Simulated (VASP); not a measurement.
## From an unnamed-code input to VASP: Li$_{2}$S (distorted antifluorite)

Unnamed-code input

```yaml
crystal:
  lattice:
    - [-0.0364, 2.8297, 2.8776]
    - [2.7369, 0.0971, 2.744]
    - [2.8372, 2.7965, -0.0032]
  atoms:
    - { symbol: S, position: [0.0587, 0.9944, 0.9835] }
    - { symbol: Li, position: [0.2387, 0.322, 0.1917] }
    - { symbol: Li, position: [0.754, 0.6616, 0.783] }
kpoints:
  mp_grid: { grid: [6, 6, 6] }
hamiltonian:
  xc: pbe
scf:
  occupations: { method: fermi_dirac, width: 0.02 }
  n_extra_bands: 4
output:
  forces: true
  stress: true
  eigenvalues: true
```

Q: Which VASP files do the same job?

A: 

INCAR

```
ISMEAR = -1
PREC = Accurate
NSW = 0
LCHARG = .FALSE.
LREAL = .FALSE.
ENCUT = 520
GGA = PE
IBRION = -1
NBANDS = 13
LASPH = .TRUE.
SIGMA = 0.02
EDIFF = 1E-7
LWAVE = .FALSE.
NELM = 120
ISIF = 2
```

KPOINTS

```
KPOINTS created by Atomic Simulation Environment
0
Gamma
6 6 6
0 0 0
```

POSCAR

```
S  Li
 1.0000000000000000
    -0.0364000000000000    2.8296999999999999    2.8776000000000002
     2.7368999999999999    0.0971000000000000    2.7440000000000002
     2.8372000000000002    2.7965000000000000   -0.0032000000000000
 S   Li
   1   2
Cartesian
  5.5098228799999998  3.0130173800000000  2.8944015200000002
  1.4164843600000001  1.2428046399999999  1.5698376800000002
  4.0048150400000004  4.3874946599999998  3.9826351999999998
```

VASP ran with the recommended PBE PAW datasets (12 valence electrons in the cell). Other inputs would serve too.

```tsv
	unnamed code	VASP
gap between bands v and c on the k mesh	3.06 eV	3.06 eV
least direct gap on the k mesh	4.00 eV	4.01 eV
pressure	8.2 GPa	8.2 GPa
largest force	1.73 eV/Å	1.77 eV/Å
```

Datasets and cutoffs are each program's own. VASP's cell holds 12 valence electrons and the unnamed code's 12. The unnamed code's stress includes a Pulay correction; VASP's doesn't.

Run time: the PBE single point behind this (3 atoms in its input) took 73 s of wall time on one MPI rank of Intel Xeon Platinum 8488C. Command: `mpirun -np 1 vasp_std`. The host was shared with other jobs, which can slow a run.
